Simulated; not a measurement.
The calculation used an electronic-structure code, DFT PBE, scalar-relativistic, plane waves, PAW. All cells share a 420 eV cutoff and Γ-centred k meshes spaced at most about 0.3 Å⁻¹ (about 0.25 or finer for metals, 2π included). No spin polarisation.

Temperature and zero-point effects are left out.

Two relaxed structures of NbPdSe4:

A.

Space group P4/mmm (No. 123). a = 3.121 Å, b = 3.121 Å, c = 14.346 Å, α = 90.00°, β = 90.00°, γ = 90.00°
```csv
atom,site,symmetry,x,y,z
Nb,1b,4/mmm,0.0000,0.0000,0.5000
Pd,1a,4/mmm,0.0000,0.0000,0.0000
Se,2h,4mm,0.5000,0.5000,0.3878
Se,2h,4mm,0.5000,0.5000,0.8837
```

B.

Space group P4/mmm (No. 123). a = 4.425 Å, b = 4.425 Å, c = 6.434 Å, α = 90.00°, β = 90.00°, γ = 90.00°
```tsv
atom	site	symmetry	x	y	z
Nb	1d	4/mmm	0.5000	0.5000	0.5000
Pd	1a	4/mmm	0.0000	0.0000	0.0000
Se	4i	2mm.	0.5000	0.0000	0.7467
```

Question: Which is lower in energy, and by how much?

Answer: B is lower, by 20 meV/atom. A has space group P4/mmm (No. 123), 23.3 Å³/atom and no gap on its mesh; B has Nb and Pd ordered on fluorite sites, space group P4/mmm (No. 123), 21.0 Å³/atom and no gap. Counting Se atoms around Nb and Pd (those within 1.25 times the shortest such distance or 1.15 times the sum of covalent radii), A and B both have Nb 8, Pd 8. Both come from invented guesses. The lowest form computed isn't among them: it has Nb and Pd ordered on cadmium iodide sites, space group P-3m1 (No. 164), 24.9 Å³/atom and lies 259 meV/atom below the best shown.

For metals, differences of a few meV/atom aren't resolved. Weakly bound directions are ill-defined at this level, which has no dispersion term (P4/mmm at 23.3 Å³/atom), and this can change margins and order among such cells. In P4/mmm at 23.3 Å³/atom, P4/mmm at 21.0 Å³/atom an odd number of electrons in the primitive cell allows no gap without spin; a larger cell or a magnetic state could open one. A magnetic state wasn't ruled out in cells without spin, among them P4/mmm at 23.3 Å³/atom, P4/mmm at 21.0 Å³/atom. Cells relaxed within their symmetry can be saddle points. Some types were kept out of the candidates beforehand, so the set may lack a known form.
